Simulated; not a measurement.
## Structure optimisation: strontium, simple cubic

All numbers below come from DFT, r2SCAN, plane waves (500 eV) with PAW, scalar-relativistic. (PAW data from PBE, frozen cores regenerated.)

k-point mesh 8×8×8, Fermi-Dirac smearing 0.1 eV, no spin polarisation. Cell and atoms relax.

Starting structure:

```yaml
crystal:
  lattice:
    - [3.93273, 0.00000, 0.00000]
    - [0.00000, 3.93273, 0.00000]
    - [0.00000, 0.00000, 3.93273]
  atoms:
    - { symbol: Sr, position: [0.00000, 0.00000, 0.00000] }
```

Q: What cell does the relaxation end in?

A: Pm-3m with a = 3.823 Å; 55.88 Å³ per atom against 60.82 at the start (-8.1 %).

Q: How much energy does the relaxation gain?

A: 7.8 meV per atom.

Run time: the r2SCAN relaxation behind this took 19 s of wall time on one thread of Intel Xeon Platinum 8259CL (Skylake/Cascade Lake). The host was shared with other jobs. The program was a development build.
